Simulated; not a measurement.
## Y2Al: phonons across the zone

Theory: DFT PBE, scalar-relativistic, plane waves, PAW. Cutoff 420 eV, 8×8×8 k-points (Γ-centred), Fermi-Dirac smearing of 0.15 eV. No spin polarisation. Phonons by linear response, acoustic sum rule imposed.

Relaxed structure:
```
Y Al
1.0
     5.07214   -3.18093    0.22116
     5.07214    3.18093    0.22116
    -4.79606    0.00000    5.00223
Y Al
4 2
Direct
  0.68738 0.68738 0.53193
  0.16370 0.16370 0.83312
  0.83630 0.83630 0.16688
  0.31262 0.31262 0.46807
  0.28032 0.71968 0.00000
  0.71968 0.28032 0.00000
```

It was reached by relaxing an invented guess, and it needn't be the stable form of this composition. In a metal, frequencies and elastic constants depend on the k mesh and the smearing, soft modes and shear constants most. Some empty bands missed the eigensolver's threshold. The q mesh is coarse, so values between its points are rough.

Force constants from linear response on a 2×2×1 q mesh.

Path: Γ–C | C2–Y2–Γ–M2–D | D2–A–Γ | L2–Γ–V2. Only the points of the 2×2×1 mesh were computed; the rest is interpolation, which is rough on so few points. On the mesh no mode is imaginary. Distance along the path (Å⁻¹), then the branches (cm⁻¹, negative for imaginary):
```
0.000  0 0 0 62 82 89 91 104 108 111 123 131 207 211 215 231 232 245
0.209  26 27 44 66 87 91 92 104 107 111 123 132 207 209 213 231 232 252
0.419  41 49 77 77 94 96 98 104 105 111 123 134 206 206 208 230 233 262
0.628  42 66 82 88 92 104 109 110 111 114 127 135 202 202 205 228 231 257
0.837  36 75 83 87 90 111 111 117 118 120 128 138 198 198 203 226 228 242
0.856  35 75 84 87 89 111 112 117 118 120 128 139 198 198 203 226 228 241
0.894  34 75 85 87 89 111 113 118 119 121 127 140 197 198 203 226 228 238
0.931  33 75 86 87 89 110 113 118 120 122 127 140 197 198 203 226 228 237
0.969  33 75 86 87 88 110 114 118 120 122 126 141 197 198 203 226 227 236
1.091  37 74 78 88 94 106 114 117 119 122 125 140 197 199 203 226 227 236
1.296  56 61 62 85 88 101 109 111 112 119 122 137 199 203 207 228 229 240
1.502  38 42 62 70 82 89 98 105 110 115 123 133 204 208 212 229 231 243
1.708  13 15 23 62 82 91 92 104 106 112 124 131 206 211 214 231 231 244
1.889  9 12 17 62 82 90 91 102 110 112 123 131 207 211 215 231 232 245
2.044  26 35 47 68 83 93 96 97 113 115 123 130 205 209 215 230 231 244
2.200  40 51 61 77 86 94 103 105 113 116 127 132 203 206 213 229 232 243
2.355  50 59 63 79 90 100 107 111 113 115 131 134 201 204 210 228 233 242
2.493  51 61 63 80 90 102 104 113 114 114 132 133 201 203 209 228 233 243
2.614  47 67 68 83 91 99 102 113 115 116 129 130 202 203 210 228 233 249
2.735  45 72 73 90 92 96 100 111 115 116 123 127 203 203 210 228 233 257
2.855  43 74 78 89 95 96 100 105 112 116 120 126 204 204 209 227 233 262
2.915  42 75 77 88 94 97 101 103 107 117 121 126 204 204 209 227 233 262
3.042  41 69 75 88 90 92 99 99 108 119 122 126 204 205 207 228 233 260
3.168  42 56 68 81 87 93 96 100 111 121 122 127 203 205 205 228 233 252
3.294  44 44 58 76 86 94 95 100 113 122 123 128 201 204 205 229 232 244
3.421  38 47 52 74 85 94 95 100 114 122 124 128 201 203 205 229 232 240
3.571  28 43 60 74 75 90 99 105 112 113 123 132 203 204 207 229 232 241
3.722  16 32 57 65 78 86 96 100 112 117 121 132 205 209 209 230 232 243
3.873  7 17 33 60 80 92 94 96 111 112 126 129 206 211 213 231 232 244
4.024  0 0 0 62 82 89 91 104 108 111 123 131 207 211 215 231 232 245
4.108  49 56 71 80 87 93 99 108 114 124 128 128 195 205 214 230 231 262
4.275  39 50 63 79 86 89 95 108 110 120 126 128 201 206 214 230 231 257
4.443  25 34 49 66 85 90 95 99 111 116 124 130 206 208 214 231 232 251
4.611  9 12 18 62 82 90 91 101 110 111 123 131 207 211 214 231 232 245
4.775  10 11 18 62 82 90 91 104 107 111 123 131 207 211 214 231 232 245
4.936  29 30 52 64 87 92 93 104 106 111 125 131 206 209 213 231 232 251
5.096  41 46 68 74 91 94 97 106 110 112 126 130 203 206 210 230 231 258
5.257  48 55 71 78 88 97 106 109 112 119 126 128 200 206 208 230 231 262
```

Time and hardware: the PBE phonon run behind this took 15 min on 4 threads of Arm Neoverse V2, with a peak memory of 3.4 GiB. Launch command: `dft run input.yaml --threads 4 --pin off --max-ram 8192MiB --backend cpu --events-out ev --progress --plain --runs-dir out`. The host was shared, and the program was a development build.
